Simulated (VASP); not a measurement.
# From one sheet to two: 1T-MgI2 monolayer, part 6 of 9

Aim: relax 1T-MgI2 monolayer, place its levels against the vacuum, then find how two sheets stack and bind.

VASP 6.6.1, plane waves and PAW; the level of theory is named at each step.

So far. Step 6 (The slab in a field, field 0.1): Energy at zero smearing: -56.19930 eV. Step 7 (With spin-orbit coupling): The path shows an indirect gap of 3.89 eV (valence top at Γ, conduction bottom at M). The least direct gap is 4.49 eV.

## (8) A rigid stacking

This step: r2SCAN with rVV10; plane waves and PAW (Mg, I) (VASP 6.6.1).

System of this step: bilayer of 1T-MgI2 monolayer. The cell holds 6 atoms: 2 Mg and 4 I. Cell: a = 4.157 Å, b = 4.157 Å, c = 26.775 Å, α = 90.0°, β = 90.0°, γ = 120.0°. upper sheet same orientation, shifted by (0.00, 0.00). Vacuum lies along c.

Two rigid sheets are set at a typed distance in several high-symmetry stackings, to find where to start. The upper sheet is shifted or turned in the plane and never flipped over.

File INCAR:

```
SYSTEM = MgI2
PREC = Normal
ENCUT = 350
EDIFF = 1E-05
NELM = 120
ISMEAR = 0
SIGMA = 0.03
LREAL = .FALSE.
ALGO = Normal
METAGGA = R2SCAN
LUSE_VDW = .TRUE.
IVDW_NL = 2
BPARAM = 11.95
CPARAM = 0.0093
LASPH = .TRUE.
NBANDS = 22
LORBIT = 11
LWAVE = .FALSE.
LCHARG = .FALSE.
KPAR = 4
IDIPOL = 3
LDIPOL = .TRUE.
DIPOL = 0.5 0.5 0.5
```

File POSCAR:

```
MgI2
1.0
    4.1565879362      0.0000000000      0.0000000000
   -2.0782939681      3.5997107458      0.0000000000
    0.0000000000      0.0000000000     26.7751865576
Mg I
2 4
Direct
    0.0000000000      0.0000000000      0.3797843400
    0.0000000000      0.0000000000      0.6202156600
    0.3333333300      0.6666666700      0.3174581100
    0.6666666700      0.3333333300      0.4421105800
    0.3333333300      0.6666666700      0.5578894200
    0.6666666700      0.3333333300      0.6825418900
```

File KPOINTS:

```
Automatic mesh
0
Gamma
9 9 1
0 0 0
```

The projector-augmented-wave data sets are Mg and I (PBE family, release 64).

Started as:

```console
$ mpirun -np 4 vasp_std
```

Output:

```text
[banner, memory and clock lines left out]
running    4 mpi-ranks, on    1 nodes
 distrk:  each k-point on    1 cores,    4 groups
 distr:  one band on    1 cores,    1 groups

 POSCAR found type information on POSCAR MgI
 POSCAR found :  2 types and       6 ions
 [... a notice as in an earlier step ...]

 [... a notice as in an earlier step ...]

 LDA part: xc-table for (None), standard interpolation
 POSCAR, INCAR and KPOINTS ok, starting setup
 FFT: planning ... GRIDC
 FFT: planning ... GRID_SOFT
 FFT: planning ... GRID
 WAVECAR not read
 entering main loop
       N       E                     dE             d eps       ncg     rms          rms(c)
Total rVV10 correction in eV:      1.1837583    48.5328800
Total rVV10 correction in eV:      1.1837583    48.5328800
Total rVV10 correction in eV:      1.1837583    48.5328800
Total rVV10 correction in eV:      1.1837583    48.5328800
DAV:   1     0.944589866921E+02    0.94459E+02   -0.84785E+03   528   0.787E+02
DAV:   2    -0.930647798095E+02   -0.18752E+03   -0.17947E+03   798   0.158E+02
DAV:   3    -0.116586092064E+03   -0.23521E+02   -0.23401E+02   660   0.634E+01
DAV:   4    -0.117452964077E+03   -0.86687E+00   -0.86623E+00   752   0.151E+01
DAV:   5    -0.117467141149E+03   -0.14177E-01   -0.14176E-01   674   0.227E+00    0.632E+00
Total rVV10 correction in eV:      1.2007577    48.5330125
Total rVV10 correction in eV:      1.2007577    48.5330125
Total rVV10 correction in eV:      1.2007577    48.5330125
Total rVV10 correction in eV:      1.2007577    48.5330125
DAV:   6    -0.112473093915E+03    0.49940E+01   -0.13613E+00   594   0.689E+00    0.549E+00
Total rVV10 correction in eV:      1.2339442    48.5328611
Total rVV10 correction in eV:      1.2339442    48.5328611
Total rVV10 correction in eV:      1.2339442    48.5328611
Total rVV10 correction in eV:      1.2339442    48.5328611
DAV:   7    -0.112506643883E+03   -0.33550E-01   -0.48974E-01   654   0.341E+00    0.948E-01
Total rVV10 correction in eV:      1.2272675    48.5328624
Total rVV10 correction in eV:      1.2272675    48.5328624
Total rVV10 correction in eV:      1.2272675    48.5328624
Total rVV10 correction in eV:      1.2272675    48.5328624
DAV:   8    -0.112497886280E+03    0.87576E-02   -0.43049E-02   606   0.983E-01    0.904E-01
Total rVV10 correction in eV:      1.2286150    48.5328618
Total rVV10 correction in eV:      1.2286150    48.5328618
Total rVV10 correction in eV:      1.2286150    48.5328618
Total rVV10 correction in eV:      1.2286150    48.5328618
DAV:   9    -0.112499667834E+03   -0.17816E-02   -0.39599E-03   654   0.350E-01    0.173E-01
Total rVV10 correction in eV:      1.2303945    48.5328618
Total rVV10 correction in eV:      1.2303945    48.5328618
Total rVV10 correction in eV:      1.2303945    48.5328618
Total rVV10 correction in eV:      1.2303945    48.5328618
DAV:  10    -0.112499276326E+03    0.39151E-03   -0.14580E-03   624   0.177E-01    0.106E-01
Total rVV10 correction in eV:      1.2308071    48.5328623
Total rVV10 correction in eV:      1.2308071    48.5328623
Total rVV10 correction in eV:      1.2308071    48.5328623
Total rVV10 correction in eV:      1.2308071    48.5328623
DAV:  11    -0.112499339132E+03   -0.62806E-04   -0.98918E-05   660   0.531E-02    0.741E-02
Total rVV10 correction in eV:      1.2312561    48.5328631
Total rVV10 correction in eV:      1.2312561    48.5328631
Total rVV10 correction in eV:      1.2312561    48.5328631
Total rVV10 correction in eV:      1.2312561    48.5328631
DAV:  12    -0.112499393824E+03   -0.54692E-04   -0.26115E-05   532   0.372E-02    0.993E-03
Total rVV10 correction in eV:      1.2313115    48.5328636
Total rVV10 correction in eV:      1.2313115    48.5328636
Total rVV10 correction in eV:      1.2313115    48.5328636
Total rVV10 correction in eV:      1.2313115    48.5328636
DAV:  13    -0.112499417366E+03   -0.23542E-04   -0.41707E-06   468   0.126E-02    0.385E-03
Total rVV10 correction in eV:      1.2313493    48.5328650
Total rVV10 correction in eV:      1.2313493    48.5328650
Total rVV10 correction in eV:      1.2313493    48.5328650
Total rVV10 correction in eV:      1.2313493    48.5328650
DAV:  14    -0.112499471244E+03   -0.53878E-04   -0.42197E-06   438   0.121E-02    0.320E-03
Total rVV10 correction in eV:      1.2313614    48.5328655
Total rVV10 correction in eV:      1.2313614    48.5328655
Total rVV10 correction in eV:      1.2313614    48.5328655
Total rVV10 correction in eV:      1.2313614    48.5328655
DAV:  15    -0.112499484861E+03   -0.13616E-04   -0.94707E-07   462   0.638E-03    0.207E-03
Total rVV10 correction in eV:      1.2313714    48.5328681
Total rVV10 correction in eV:      1.2313714    48.5328681
Total rVV10 correction in eV:      1.2313714    48.5328681
Total rVV10 correction in eV:      1.2313714    48.5328681
DAV:  16    -0.112499521691E+03   -0.36831E-04   -0.22189E-06   432   0.827E-03    0.274E-03
Total rVV10 correction in eV:      1.2313739    48.5328714
Total rVV10 correction in eV:      1.2313739    48.5328714
Total rVV10 correction in eV:      1.2313739    48.5328714
Total rVV10 correction in eV:      1.2313739    48.5328714
DAV:  17    -0.112499535143E+03   -0.13452E-04   -0.27666E-06   446   0.763E-03    0.200E-03
Total rVV10 correction in eV:      1.2313730    48.5328719
Total rVV10 correction in eV:      1.2313730    48.5328719
Total rVV10 correction in eV:      1.2313730    48.5328719
Total rVV10 correction in eV:      1.2313730    48.5328719
DAV:  18    -0.112499535694E+03   -0.55101E-06   -0.28237E-07   444   0.322E-03
Total rVV10 correction in eV:      1.2313534    48.5328812
Total rVV10 correction in eV:      1.2313534    48.5328812
Total rVV10 correction in eV:      1.2313534    48.5328812
Total rVV10 correction in eV:      1.2313534    48.5328812
Total rVV10 correction in eV:      1.2313698    48.5328728
Total rVV10 correction in eV:      1.2313698    48.5328728
Total rVV10 correction in eV:      1.2313698    48.5328728
Total rVV10 correction in eV:      1.2313698    48.5328728
   1 F= -.11249954E+03 E0= -.11249954E+03  d E =-.144668E-15
```

Wall time 2.3 min (4 MPI ranks of AMD EPYC 7R43, shared host); peak memory 1.7 GiB.

From OUTCAR (step 8):

```text
   k-points           NKPTS =     12   k-points in BZ     NKDIM =     12   number of bands    NBANDS=     22

   ENCUT  =  350.0 eV  25.72 Ry    5.07 a.u.   6.34  6.34 40.84*2*pi/ulx,y,z

   NELECT =      32.0000    total number of electrons

 E-fermi :  -2.0975

 k-point     1 :       0.0000    0.0000    0.0000
  band No.  band energies     occupation
    ...
     12      -2.3677      2.00000
     13      -2.3677      2.00000
     14      -2.3508      2.00000
     15      -2.2733      2.00000
     16      -2.2733      2.00000
     17       2.4320      0.00000
     18       2.9694      0.00000
     19       3.1827      0.00000
     20       3.3040      0.00000
     21       4.3283      0.00000
    ...

  Total        0.1587690      0.1587690      0.9223337     -0.0000000     -0.0000000      0.0000000
  in kB        0.6349495      0.6349495      3.6886002     -0.0000000     -0.0000000      0.0000000
  external PRESSURE =       1.6528331 kB  Pullay stress =       0.0000000 kB

 POSITION                                       TOTAL-FORCE (eV/Angst)
 -----------------------------------------------------------------------------------
      0.00000      0.00000     10.16880         0.000000      0.000000     -0.029359
      0.00000      0.00000     16.60639        -0.000000     -0.000000      0.029359
     -0.00000      2.39981      8.50000         0.000000      0.000000      0.004057
      2.07829      1.19990     11.83759        -0.000000      0.000000     -0.275307
     -0.00000      2.39981     14.93759         0.000000     -0.000000      0.275307
      2.07829      1.19990     18.27519        -0.000000     -0.000000     -0.004057
 -----------------------------------------------------------------------------------
    total drift:                               -0.000000      0.000000      0.000000

  FREE ENERGIE OF THE ION-ELECTRON SYSTEM (eV)
  ---------------------------------------------------
  free  energy   TOTEN  =      -112.4995356940 eV

  energy  without entropy=     -112.4995356940  energy(sigma->0) =     -112.49953569

 vacuum level on the upper side and lower side of the slab         4.282         4.282

[... 2 parts as in an earlier step ...]

[... 14 further parts left out ...]
```

Numbers from this step:

```
electronic steps               : 18
electrons                      : 32
free energy (TOTEN)            : -112.4995 eV
Fermi energy                   : -2.098 eV
gap on the k-mesh              : 4.206 eV
least direct gap on the k-mesh : 4.596 eV
```

Force by atom:

```csv
atom,x (eV/Å),y (eV/Å),z (eV/Å),size
Mg1,0.000,0.000,-0.029,0.029
Mg2,0.000,0.000,0.029,0.029
I3,0.000,0.000,0.004,0.004
I4,0.000,0.000,-0.275,0.275
I5,0.000,0.000,0.275,0.275
I6,0.000,0.000,-0.004,0.004
```

Energy at zero smearing: -112.49954 eV.

## (9) A rigid stacking

INCAR is that of step 8.

File POSCAR:

```
MgI2
1.0
    4.1565879362      0.0000000000      0.0000000000
   -2.0782939681      3.5997107458      0.0000000000
    0.0000000000      0.0000000000     26.7751865576
Mg I
2 4
Direct
    0.0000000000      0.0000000000      0.3797843400
    0.3333333300      0.6666666700      0.6202156600
    0.3333333300      0.6666666700      0.3174581100
    0.6666666700      0.3333333300      0.4421105800
    0.6666666700      0.3333333300      0.5578894200
    0.0000000000      1.0000000000      0.6825418900
```

KPOINTS is that of step 8.

Started as:

```console
$ mpirun -np 4 vasp_std
```

Output:

```text
[... set-up lines as in an earlier step ...]
 entering main loop
       N       E                     dE             d eps       ncg     rms          rms(c)
Total rVV10 correction in eV:      1.1892279    48.5328759
Total rVV10 correction in eV:      1.1892279    48.5328759
Total rVV10 correction in eV:      1.1892279    48.5328759
Total rVV10 correction in eV:      1.1892279    48.5328759
DAV:   1     0.938555416069E+02    0.93856E+02   -0.84786E+03   528   0.787E+02
DAV:   2    -0.921116608582E+02   -0.18597E+03   -0.17844E+03   788   0.159E+02
DAV:   3    -0.115918245882E+03   -0.23807E+02   -0.23651E+02   660   0.634E+01
DAV:   4    -0.116801532881E+03   -0.88329E+00   -0.88269E+00   748   0.152E+01
DAV:   5    -0.116817884665E+03   -0.16352E-01   -0.16350E-01   682   0.237E+00    0.730E+00
Total rVV10 correction in eV:      1.2069807    48.5329955
Total rVV10 correction in eV:      1.2069807    48.5329955
Total rVV10 correction in eV:      1.2069807    48.5329955
Total rVV10 correction in eV:      1.2069807    48.5329955
[...]
Total rVV10 correction in eV:      1.2396246    48.5328594
DAV:  15    -0.111774741619E+03   -0.33032E-04   -0.13997E-06   456   0.698E-03    0.128E-03
Total rVV10 correction in eV:      1.2396362    48.5328656
Total rVV10 correction in eV:      1.2396362    48.5328656
Total rVV10 correction in eV:      1.2396362    48.5328656
Total rVV10 correction in eV:      1.2396362    48.5328656
DAV:  16    -0.111774804216E+03   -0.62597E-04   -0.92549E-06   476   0.120E-02    0.448E-03
Total rVV10 correction in eV:      1.2396282    48.5328669
Total rVV10 correction in eV:      1.2396282    48.5328669
Total rVV10 correction in eV:      1.2396282    48.5328669
Total rVV10 correction in eV:      1.2396282    48.5328669
DAV:  17    -0.111774807334E+03   -0.31178E-05   -0.62053E-07   450   0.415E-03
Total rVV10 correction in eV:      1.2395987    48.5328771
Total rVV10 correction in eV:      1.2395987    48.5328771
Total rVV10 correction in eV:      1.2395987    48.5328771
Total rVV10 correction in eV:      1.2395987    48.5328771
Total rVV10 correction in eV:      1.2396125    48.5328701
Total rVV10 correction in eV:      1.2396125    48.5328701
Total rVV10 correction in eV:      1.2396125    48.5328701
Total rVV10 correction in eV:      1.2396125    48.5328701
   1 F= -.11177481E+03 E0= -.11177481E+03  d E =-.994312E-18
```

Run time: 2.3 min. Hardware: 4 MPI ranks; peak memory 1.6 GiB; 9 min of CPU time.

From OUTCAR (step 9):

```text
  Total       -0.2709549     -0.2709549      7.6939920     -0.0000000      0.0000000      0.0000000
  in kB       -1.0836037     -1.0836037     30.7698393     -0.0000000      0.0000000      0.0000000
  external PRESSURE =       9.5342106 kB  Pullay stress =       0.0000000 kB

 POSITION                                       TOTAL-FORCE (eV/Angst)
 -----------------------------------------------------------------------------------
      0.00000      0.00000     10.16880        -0.000000      0.000000     -0.196440
     -0.00000      2.39981     16.60639         0.000000     -0.000000      0.196440
     -0.00000      2.39981      8.50000         0.000000     -0.000000     -0.006108
      2.07829      1.19990     11.83759        -0.000000      0.000000     -2.080474
      2.07829      1.19990     14.93759         0.000000     -0.000000      2.080474
      0.00000      0.00000     18.27519        -0.000000     -0.000000      0.006108
 -----------------------------------------------------------------------------------
    total drift:                               -0.000021      0.000007      0.001163

  FREE ENERGIE OF THE ION-ELECTRON SYSTEM (eV)
  ---------------------------------------------------
  free  energy   TOTEN  =      -111.7748073339 eV

  energy  without entropy=     -111.7748073339  energy(sigma->0) =     -111.77480733

[... 2 parts as in an earlier step ...]

[... 1 further part left out ...]
[key lines of the parts left out:]
E-fermi :  -1.5838
```

Energy at zero smearing: -111.77481 eV.

## (10) A rigid stacking

INCAR is that of step 9.

File POSCAR:

```
MgI2
1.0
    4.1565879362      0.0000000000      0.0000000000
   -2.0782939681      3.5997107458      0.0000000000
    0.0000000000      0.0000000000     26.7751865576
Mg I
2 4
Direct
    0.0000000000      0.0000000000      0.3797843400
    0.6666666700      0.3333333300      0.6202156600
    0.3333333300      0.6666666700      0.3174581100
    0.6666666700      0.3333333300      0.4421105800
    1.0000000000      0.0000000000      0.5578894200
    0.3333333300      0.6666666700      0.6825418900
```

KPOINTS is that of step 9.

Started as:

```console
$ mpirun -np 4 vasp_std
```

Output:

```text
[... set-up lines as in an earlier step ...]
 entering main loop
       N       E                     dE             d eps       ncg     rms          rms(c)
Total rVV10 correction in eV:      1.1841947    48.5328809
Total rVV10 correction in eV:      1.1841947    48.5328809
Total rVV10 correction in eV:      1.1841947    48.5328809
Total rVV10 correction in eV:      1.1841947    48.5328809
DAV:   1     0.950265547764E+02    0.95027E+02   -0.84747E+03   528   0.787E+02
DAV:   2    -0.922885934556E+02   -0.18732E+03   -0.17999E+03   796   0.158E+02
DAV:   3    -0.116523004095E+03   -0.24234E+02   -0.24090E+02   654   0.638E+01
DAV:   4    -0.117442560929E+03   -0.91956E+00   -0.91886E+00   762   0.155E+01
DAV:   5    -0.117455616961E+03   -0.13056E-01   -0.13054E-01   670   0.222E+00    0.633E+00
Total rVV10 correction in eV:      1.2011638    48.5329890
Total rVV10 correction in eV:      1.2011638    48.5329890
Total rVV10 correction in eV:      1.2011638    48.5329890
Total rVV10 correction in eV:      1.2011638    48.5329890
[...]
Total rVV10 correction in eV:      1.2315850    48.5328605
DAV:  13    -0.112490054731E+03   -0.27993E-04   -0.48505E-06   450   0.134E-02    0.435E-03
Total rVV10 correction in eV:      1.2316199    48.5328611
Total rVV10 correction in eV:      1.2316199    48.5328611
Total rVV10 correction in eV:      1.2316199    48.5328611
Total rVV10 correction in eV:      1.2316199    48.5328611
DAV:  14    -0.112490103343E+03   -0.48613E-04   -0.40745E-06   444   0.122E-02    0.346E-03
Total rVV10 correction in eV:      1.2316278    48.5328614
Total rVV10 correction in eV:      1.2316278    48.5328614
Total rVV10 correction in eV:      1.2316278    48.5328614
Total rVV10 correction in eV:      1.2316278    48.5328614
DAV:  15    -0.112490112243E+03   -0.88996E-05   -0.82842E-07   462   0.645E-03
Total rVV10 correction in eV:      1.2316249    48.5328783
Total rVV10 correction in eV:      1.2316249    48.5328783
Total rVV10 correction in eV:      1.2316249    48.5328783
Total rVV10 correction in eV:      1.2316249    48.5328783
Total rVV10 correction in eV:      1.2316335    48.5328634
Total rVV10 correction in eV:      1.2316335    48.5328634
Total rVV10 correction in eV:      1.2316335    48.5328634
Total rVV10 correction in eV:      1.2316335    48.5328634
   1 F= -.11249011E+03 E0= -.11249011E+03  d E =-.235130E-11
```

The job ended after 1.9 min (4 MPI ranks; peak memory 1.6 GiB; 7.6 min of CPU time).

Parts of OUTCAR (step 10):

```text
  Total        0.1550127      0.1550127      1.0515737     -0.0000000      0.0000000      0.0000000
  in kB        0.6199273      0.6199273      4.2054570     -0.0000000      0.0000000      0.0000000
  external PRESSURE =       1.8151039 kB  Pullay stress =       0.0000000 kB

 POSITION                                       TOTAL-FORCE (eV/Angst)
 -----------------------------------------------------------------------------------
      0.00000      0.00000     10.16880         0.000000     -0.000000     -0.040675
      2.07829      1.19990     16.60639        -0.000000      0.000000      0.040675
     -0.00000      2.39981      8.50000         0.000000     -0.000000      0.006348
      2.07829      1.19990     11.83759         0.000000      0.000000     -0.297883
      0.00000      0.00000     14.93759        -0.000000     -0.000000      0.297883
     -0.00000      2.39981     18.27519        -0.000000      0.000000     -0.006348
 -----------------------------------------------------------------------------------
    total drift:                                0.000026     -0.000010      0.000729

  FREE ENERGIE OF THE ION-ELECTRON SYSTEM (eV)
  ---------------------------------------------------
  free  energy   TOTEN  =      -112.4901122428 eV

  energy  without entropy=     -112.4901122428  energy(sigma->0) =     -112.49011224

[... 2 parts as in an earlier step ...]

[... 1 further part left out ...]
[key lines of the parts left out:]
E-fermi :  -2.1321
```

Energy at zero smearing: -112.49011 eV.

(Part 6 of 9 ends here.)

[Lines on the potential files, build, host, timing and source positions are cut from VASP's logs without a mark.]

[Logs are printed without paths, hosts, clocks, repeated set-up lines and the standing remarks that a program may print on its own settings, such as how far it seeks lower states.]

[Hosts, paths, dates, database ids (printed as entryN), source tags and the programs' standing remarks are cut or masked in the printed files.]

[Runs that stopped without an error message from VASP are left out.]

[In band tables of VASP the shares of atoms and orbitals are scaled to a sum of 1 inside the atoms' spheres.]
